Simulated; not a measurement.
# Two states of CuO

```xyz
2
Lattice="0.0000 2.2526 2.2526 2.2526 0.0000 2.2526 2.2526 2.2526 0.0000" Properties=species:S:1:pos:R:3 pbc="T T T"
Cu    0.0000    0.0000    0.0000
O     1.1263    1.1263    1.1263
```

Level: PBE, with U_eff = 5.03 eV on Cu d (all-electron-ortho-atomic projectors); 420 eV; 9×9×9 Γ-centred mesh; fermi-dirac occupations (width 0.0308 eV); the program, fixed geometry.

State A: no moments (collinear spin). State B: Cu1 up, O2 up (collinear spin).

Q: Which state is lower, and how do they differ?

A: State B is lower by 1.3 meV an atom at zero smearing. So small a gap isn't resolved on this mesh where a state is a metal.

| state | free energy (meV/atom) | largest moment in a small sphere (μB) | net moment (μB/cell) | gap on mesh (eV) | pressure (GPa) | largest force (eV/Å) |
| --- | --- | --- | --- | --- | --- | --- |
| A | 1.4 | 0.00 | 0.00 | metal | 4.4 | 0.00 |
| B | 0.0 | 0.40 | 0.80 | metal | 5.5 | 0.00 |

Origin: a known structure type with other elements, at an estimated volume, so it need not be a known compound. Caveats: an odd electron count with no moments left, so an order that this cell can't hold may lie lower.

Cost: of two timed runs behind this (inputs of 2 atoms), the shorter took 29 s of wall time and the longer 34 s, on one thread (processor not recorded). The program was a development build.
